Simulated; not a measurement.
**SiSO3: single run**

Input:

```yaml
crystal:
  lattice:
    - [4.724612, 0.0, 3.805863]
    - [0.0, 5.017484, 0.0]
    - [-1.60218, 0.0, 3.805863]
  atoms:
    - { symbol: S, position: [0.3381, 0.75, 0.5866] }
    - { symbol: S, position: [0.6619, 0.25, 0.4134] }
    - { symbol: O, position: [0.8283, 0.0297, 0.3036] }
    - { symbol: O, position: [0.1717, 0.5297, 0.6964] }
    - { symbol: O, position: [0.1717, 0.9703, 0.6964] }
    - { symbol: O, position: [0.8283, 0.4703, 0.3036] }
    - { symbol: Si, position: [0.1979, 0.25, 0.1402] }
    - { symbol: Si, position: [0.8021, 0.75, 0.8598] }
    - { symbol: O, position: [0.6221, 0.25, 0.8169] }
    - { symbol: O, position: [0.3779, 0.75, 0.1831] }
  symmetry: { tolerance: 0.0003 }
kpoints:
  mp_grid: { grid: [3, 4, 5], shift: [0, 0, 0] }
magnetization:
  spin_polarized: false
scf:
  occupations: { method: methfessel_paxton, width: 0.1 }
hamiltonian:
  pseudopotentials: { kind: paw }
  xc: pbe
basis:
  ecutwfc: 420
output:
  forces: true
  stress: true
  eigenvalues: true
```

Run with:

```bash
dft run input.yaml --threads 1 --pin off --max-ram 2560MiB --backend cpu --events-out ev --progress --plain --runs-dir out
```

Origin of the cell: a known structure type with other elements, at an estimated volume, so it need not be a known compound.

Output (shortened):

```
Pseudopotentials: kind: paw
Pseudopotential: S, paw, valence charge 6, recommended cutoff 420 eV (normal), S.paw
Pseudopotential: O, paw, valence charge 6, recommended cutoff 420 eV (normal), O.paw
Pseudopotential: Si, paw, valence charge 4, recommended cutoff 420 eV (normal), Si.paw
Functional definition: PBE
  exchange = pbe_x(kappa = kappa, mu = beta*pi^2/3)
  correlation = pbe_c(beta = beta)
Crystal: 10 atoms, lattice volume = 120.816 Å³
Basis set: ecut = 420 eV, 2353 PW (Γ), exchange–correlation on 90×72×60 points (8 copies of the dense FFT grid, shifted against one another)
Bands: 38, of which v1, the nominal top of the filled ones, is band 28 counted from 1 (27 counted from 0)
Symmetry: 4 space group operations
Space group: P21/m (ITA 11), of the structure as read, at distance tolerance 1.5e-3 Å
[… 7 lines left out …]
Initial density: superposition of atomic densities (neutral atoms: chi_scale 0, normalization atom), corrected by the library's trained network
Functional: x = pbe(κ = 0.804, μ = 0.219515), c = pbe(β = 0.066725)
SCF iter   1: F=—  HF=-6471.942891 eV  Δρ=4.29e-3  dr2=2.07e-2
SCF iter   2: F=—  HF=-6471.929647 eV  S|Δr|=    0.00e0  Δρ=2.26e-3  dr2=6.21e-3
SCF iter   3: F=—  HF=-6471.933332 eV  S|Δr|=    0.00e0  Δρ=1.29e-3  dr2=1.84e-3
SCF iter   4: F=—  HF=-6471.933236 eV  S|Δr|=    0.00e0  Δρ=2.94e-4  dr2=1.17e-4
SCF iter   5: F=—  HF=-6471.933250 eV  S|Δr|=    0.00e0  Δρ=9.91e-5  dr2=1.33e-5
SCF iter   6: F=—  HF=-6471.933248 eV  S|Δr|=    0.00e0  Δρ=3.19e-5  dr2=1.05e-6
SCF iter   7: F=-6471.933249 eV  HF=-6471.933249 eV  S|Δr|=    0.00e0  Δρ=4.39e-6  dr2=2.09e-8
SCF 1 converged in 7 iterations: F = -6471.933249 eV  dr2 = 2.09e-8
SCF converged after 7 iterations
Stability not checked: this state was not tested for a lower state beside it, because cold or Methfessel-Paxton smearing, or corrected tetrahedra, fill the levels in a way that the test cannot read (fill_not_monotonic; […]
Free energy (F): -6471.933249 eV
Harris-Foulkes:  -6471.933249 eV  (|F-HF|=3.41e-8)
Internal energy: -6471.933249 eV  (E = F + TS)
E sigma→0 (E₀):  -6471.933249 eV
Fermi energy:    8.007589 eV
--- Per-component energies (eV) ---
  E_band       = -99.627893
  E_kinetic    = 1355.068427
  E_local      = -2857.993791  (includes V_loc(G=0)·N_el)
  E_nonlocal   = 400.031179
  E_hartree    = 1031.736338
  E_xc         = -746.736780
  E_vxc        = -832.258615  (∫ρ·V_xc dr)
  E_paw        = -3172.368726  (= ΣΔE_a)
  E_vpaw       = -227.965834  (= ΣTr[D̂ρ^β])
  E_aug_tail   = 0.014642  (compensation charges beyond the density's cutoff)
  E_ewald      = -2481.684537
  E_smearing   = 0.000000  (= −TS)
  Σ components = -6471.933249   (vs F -6471.933249, Δ=0.00e0)
--- Forces (eV/Å), atoms counted from 1 ---
  atom   1  S      3.993823     0.000000    -1.274675
  atom   2  S     -3.993823     0.000000     1.274675
  atom   3  O      2.164687    -3.887876    -0.154417
  atom   4  O     -2.164687    -3.887876     0.154417
  atom   5  O     -2.164687     3.887876     0.154417
  atom   6  O      2.164687     3.887876    -0.154417
  atom   7  Si     0.749138     0.000000    -0.476821
  atom   8  Si    -0.749138     0.000000     0.476821
  atom   9  O      0.430984     0.000000    -1.657557
  atom  10  O     -0.430984     0.000000     1.657557
  max |Σ_I F_I| component: 2.22e-16 eV/Å
--- Stress (GPa, compression-positive) ---
        8.571933       0.000000       1.916970
        0.000000      22.166192       0.000000
        1.916968       0.000000      -0.865698
  P = ⅓ Tr σ = 9.9575 GPa (99.575 kbar)
```

Time: 13 s on 1 thread of Arm Neoverse N1, with other jobs on the host, peak memory 0.4 GiB, from the program's own first density.
